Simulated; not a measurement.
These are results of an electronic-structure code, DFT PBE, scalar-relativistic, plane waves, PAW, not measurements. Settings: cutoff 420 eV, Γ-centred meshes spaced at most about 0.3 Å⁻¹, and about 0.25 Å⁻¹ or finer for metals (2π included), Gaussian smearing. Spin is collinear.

These are static total energies at zero pressure.

Question: Which of these relaxed structures of RuAuCl₄ is the lowest in energy?
A.
(parallel moments up to 0.4 μB)
Space group P-43m (No. 215). a = 5.558 Å, b = 5.558 Å, c = 5.558 Å, α = 90.00°, β = 90.00°, γ = 90.00°
```tsv
atom	site	symmetry	x	y	z
Ru	1b	-43m	0.5000	0.5000	0.5000
Au	1a	-43m	0.0000	0.0000	0.0000
Cl	4e	.3m	0.2661	0.2661	0.2661
```

B.
(parallel moments up to 0.4 μB)
Space group P-3m1 (No. 164). a = 3.676 Å, b = 3.676 Å, c = 12.569 Å, α = 90.00°, β = 90.00°, γ = 120.00°
```tsv
atom	site	symmetry	x	y	z
Ru	1a	-3m.	0.0000	0.0000	0.0000
Au	1b	-3m.	0.0000	0.0000	0.5000
Cl	2d	3m.	0.3333	0.6667	0.0938
Cl	2d	3m.	0.3333	0.6667	0.6231
```

C.
(parallel moments up to 0.6 μB)
Space group P-1 (No. 2). a = 3.571 Å, b = 7.465 Å, c = 7.731 Å, α = 117.07°, β = 90.27°, γ = 103.08°
```json
{"atom": "Ru", "site": "1b", "symmetry": "-1", "x": "0.0000", "y": "0.0000", "z": "0.5000"}
{"atom": "Au", "site": "1a", "symmetry": "-1", "x": "0.0000", "y": "0.0000", "z": "0.0000"}
{"atom": "Cl", "site": "2i", "symmetry": "1", "x": "0.9057", "y": "0.7968", "z": "0.6663"}
{"atom": "Cl", "site": "2i", "symmetry": "1", "x": "0.3999", "y": "0.7924", "z": "0.3009"}
```

Answer: C. The next of these, B, lies 265 meV/atom higher. Counting Cl atoms around Au and Ru (those within 1.25 times the shortest such distance or 1.15 times the sum of covalent radii): C has Ru 6, Au 2; B has Ru 6, Au 6; A has Ru 4, Au 4. Origin: A and B, invented; C, invented, then shaken at random and relaxed again.

Weakly bound directions are ill-defined at this level, which has no dispersion term (P-1, P-3m1), and this can change margins and order among such cells. These runs have no spin–orbit coupling, which can matter for Au. Another magnetic order may lie lower. Cells relaxed within their symmetry can be saddle points. Some types were kept out of the candidates beforehand, so the set may lack a known form.
